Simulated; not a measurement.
Computed with an electronic-structure code, DFT PBE, scalar-relativistic, plane waves, PAW. Each cell gets a short relaxation within its symmetry: 420 eV, a coarse mesh through Γ, smearing of 0.15 eV, at most 16 steps to 0.08 eV/Å and 0.8 GPa. Magnetic atoms start with parallel moments. Energies are free energies per atom, good to about 0.1 eV/atom between metallic cells, end volumes are rough, and groups of ends are read at 0.1 Å.

These relaxed cells of InCo3N4 both derive from the rock-salt structure, more or less distorted, and differ in how In and Co are arranged on its sites.

Cell 1.

```cif
data_structure
_symmetry_space_group_name_H-M 'P4/mmm'
_symmetry_Int_Tables_number 123
_cell_length_a 3.0100
_cell_length_b 3.0100
_cell_length_c 8.4836
_cell_angle_alpha 90.000
_cell_angle_beta 90.000
_cell_angle_gamma 90.000
_cell_volume 76.86
loop_
_atom_site_label
_atom_site_type_symbol
_atom_site_symmetry_multiplicity
_atom_site_Wyckoff_symbol
_atom_site_fract_x
_atom_site_fract_y
_atom_site_fract_z
_atom_site_occupancy
In1 In 1 a 0.00000 0.00000 0.00000 1
Co1 Co 2 h 0.50000 0.50000 0.71695 1
Co2 Co 1 b 0.00000 0.00000 0.50000 1
N1 N 2 g 0.00000 0.00000 0.27308 1
N2 N 1 c 0.50000 0.50000 0.00000 1
N3 N 1 d 0.50000 0.50000 0.50000 1
```

Cell 2.

```cif
data_structure
_symmetry_space_group_name_H-M 'Pm-3m'
_symmetry_Int_Tables_number 221
_cell_length_a 4.2787
_cell_length_b 4.2787
_cell_length_c 4.2787
_cell_angle_alpha 90.000
_cell_angle_beta 90.000
_cell_angle_gamma 90.000
_cell_volume 78.33
loop_
_atom_site_label
_atom_site_type_symbol
_atom_site_symmetry_multiplicity
_atom_site_Wyckoff_symbol
_atom_site_fract_x
_atom_site_fract_y
_atom_site_fract_z
_atom_site_occupancy
In1 In 1 b 0.50000 0.50000 0.50000 1
Co1 Co 3 d 0.00000 0.00000 0.50000 1
N1 N 1 a 0.00000 0.00000 0.00000 1
N2 N 3 c 0.50000 0.50000 0.00000 1
```

Question: Which of the two orders is favoured, and by what margin per atom?

Answer: Cell 1 (P4/mmm) is lower; cell 2 (Pm-3m) lies about 0.13 eV/atom higher. Cell 1, 9.6 Å³/atom: around In lie 4 N at 2.13 Å and 2 N at 2.32 Å; Co on a site of symmetry 4mm has 1 N at 1.84 Å, 4 N at 2.13 Å and 1 N at 2.40 Å; Co on a site of symmetry 4/mmm is surrounded by 2 N at 1.93 Å and 4 N at 2.13 Å; N on a site of symmetry 4mm has 1 Co at 1.93 Å, 4 Co at 2.13 Å and 1 In at 2.32 Å; 2 more sites not described. Cell 2, 9.8 Å³/atom: In has 6 N at 2.14 Å; Co has 6 N at 2.14 Å; N on a site of symmetry m-3m is surrounded by 6 Co at 2.14 Å; N on a site of symmetry 4/mmm has 2 In at 2.14 Å and 4 Co at 2.14 Å. Another cell of the search lies lower still, by about 0.22 eV/atom.

Other magnetic orders may lie lower. Cells relaxed within their symmetry can be saddle points. Other orderings may lie lower.

Timing: of two of the runs behind this (PBE cell relaxation; inputs of 8 atoms), the shorter needed 16 s of wall time and the longer 66 s, on one thread of Arm Neoverse V2. Launch command: `dft run input.yaml --threads 1 --pin off --max-ram 2560MiB --backend cpu --events-out ev --progress --plain --runs-dir out`. The hosts were shared, so the times are rough. The program was a development build.
